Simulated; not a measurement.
A run of the program is set up as follows.

File input.yaml:

```yaml
crystal:
  lattice:
    - [3.34348178, 3.34348178, 6.68696356]
    - [3.34348178, -3.34348178, 0.0]
    - [3.34348178, 3.34348178, 0.0]
  atoms:
    - { symbol: Mn, position: [0.0, 0.0, 0.0], spin: 4.0 }
    - { symbol: Mn, position: [0.5, 0.5, 0.0], spin: -2.0 }
    - { symbol: Br, position: [0.25, 0.0, 0.25] }
    - { symbol: Br, position: [0.75, 0.5, 0.25] }
    - { symbol: Br, position: [0.75, 0.0, 0.75] }
    - { symbol: Br, position: [0.25, 0.5, 0.75] }
hamiltonian:
  xc: pbesol
  pseudopotentials: { kind: paw }
  hubbard: { sites: [{ species: Mn, l: d, u_eff: 4.0 }] }
magnetization:
  spin_polarized: true
kpoints:
  mp_grid: { grid: [5, 5, 5] }
scf:
  occupations: { method: gaussian, width: 0.05 }
output:
  forces: true
  stress: true
  eigenvalues: true
```

Potentials or basis: built-in PAW.

Launch:

```bash
$ dft run input.yaml --threads 2 --pin off --max-ram 5632MiB --backend cpu --events-out ev --progress --plain --runs-dir out
```

Problem. What does it give for the site moments?

Solution. Mn +4.66, -4.66; Br -0.00 μB.

Problem. Predict the pressure.

Solution. 1.0 GPa.

Problem. Estimate the absolute moment.

Solution. 9.82 μB per cell.

Problem. What does it give for the net moment?

Solution. 0.00 μB per cell.

Eigenvalues of the final occupation matrices:
```csv
site,spin,trace,eigenvalues
site 1,1,4.99,1.00 1.00 1.00 1.00 1.00
site 1,2,0.22,0.01 0.01 0.07 0.07 0.07
site 2,1,0.22,0.01 0.01 0.07 0.07 0.07
site 2,2,4.99,1.00 1.00 1.00 1.00 1.00
```

Caveat: the magnetic or orbital state may not be the lowest; odd divisions of the mesh miss points on the zone boundary, where band edges often lie, so the gap on the mesh can be too wide; the PAW data sets come from PBE, with cores solved anew for the run's functional, which leaves a small shift of forces and pressure. The state reached can hang on the start; a lower one may exist.

Timing: the PBEsol+U single point behind this (6 atoms in its input) took 16 s on 2 threads of Arm Neoverse V1, with a peak memory of 0.57 GiB. The host was shared with other jobs. The program was a development build.
